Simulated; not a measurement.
# Two self-consistent states of TiSe, blende type

Aim: solve TiSe, blende type (a structure type of another compound, with these elements put in) from each of its saved states, at one geometry and mesh, and see which is lowest and how they differ.

All numbers below are computed with an electronic-structure code (DFT, PBE, with U_eff = 5.02 eV on Ti d, plane waves, PAW).

## 1. Geometry

It takes space group F-43m (No. 216, cubic). Conventional cell: a = 5.996 Å, b = 5.996 Å, c = 5.996 Å, α = 90.00°, β = 90.00°, γ = 90.00°. Around Ti (site symmetry -43m) lie 4 Se at 2.60 Å. Se (site symmetry -43m) is surrounded by 4 Ti at 2.60 Å.

Its coordinates follow in the input file.

The states: A, Ti1 up, Ti2 down (collinear spin); B, Ti1 up, Ti2 up (collinear spin). Each run reads its own saved solution as saved_state.

## 2. State A: the run

input.yaml reads:

```yaml
crystal:
  lattice:
    - [2.99821882, 2.99821882, 0.0]
    - [-2.99821882, 2.99821882, 0.0]
    - [0.0, 0.0, 5.99643764]
  atoms:
    - { symbol: Ti, position: [0.0, 0.0, 0.0], spin: 2.0 }
    - { symbol: Ti, position: [0.5, 0.5, 0.5], spin: -2.0 }
    - { symbol: Se, position: [0.5, 0.0, 0.25] }
    - { symbol: Se, position: [0.0, 0.5, 0.75] }
kpoints:
  mp_grid: { grid: [6, 6, 4], shift: [0, 0, 0] }
magnetization:
  spin_polarized: true
scf:
  occupations: { method: gaussian, width: 0.0106 }
  lower_state_search: "off"
  max_iter: 200
hamiltonian:
  pseudopotentials: { kind: paw }
  xc: pbe
  hubbard:
    projectors: all-electron-ortho-atomic
    sites: [{ species: Ti, l: d, u_eff: 5.02 }]
basis:
  ecutwfc: 420
  fft_grid_basis: typed
output:
  forces: true
  stress: true
  eigenvalues: true
  bader: true
  populations: true
  elf: true
  write_potential: true
  volumetric_format: npy
  dos:
    e_range: [-12, 8]
    de: 0.05
    projected: { site_lists: { Se: [Se], Ti: [Ti] } }
checkpoint:
  read: saved_state
```

## 4. State B: the run

input.yaml: that of step 2 with these lines changed.

```diff
@@ -7,3 +7,3 @@
     - { symbol: Ti, position: [0.0, 0.0, 0.0], spin: 2.0 }
-    - { symbol: Ti, position: [0.5, 0.5, 0.5], spin: -2.0 }
+    - { symbol: Ti, position: [0.5, 0.5, 0.5], spin: 2.0 }
     - { symbol: Se, position: [0.5, 0.0, 0.25] }
@@ -12,2 +12,13 @@
   mp_grid: { grid: [6, 6, 4], shift: [0, 0, 0] }
+  band_path:
+    path:
+      - [0.0, 0.0, 0.0]
+      - [0.5, 0.5, 0.0]
+      - [0.625, 0.375, 0.25]
+      - [0.75, 0.0, 0.0]
+      - [0.0, 0.0, 0.0]
+      - [0.5, 0.0, 0.5]
+      - [0.75, 0.25, 0.0]
+      - [0.5, 0.5, 0.0]
+    npoints: 8
 magnetization:
```

(Steps that only read results are left out.)

What does the calculation give? Wanted: for each run, free energy; largest site moment; size of the net moment; gap; pressure; largest force.

As calculated:

```tsv
state	free energy (meV/atom)	largest site moment (μB)	size of the net moment (μB/cell)	gap (eV)	pressure (GPa)	largest force (eV/Å)	SCF cycles
A	12.6	1.57	0.00	2.23	7.7	0.00	9
B	0.0	1.60	4.00	2.12	7.4	0.00	12
```

What this shows: State B wins by 12.6 meV per atom over A. Gaps that take in a band path and gaps read on the mesh alone aren't sampled alike. Every run converged, so convergence alone does not show that a state is the lowest.

Time and hardware: of two timed runs behind this (inputs of 4 atoms), the shorter needed 38 s of wall time and the longer 47 s, on one thread (processor not recorded). The program was a development build.
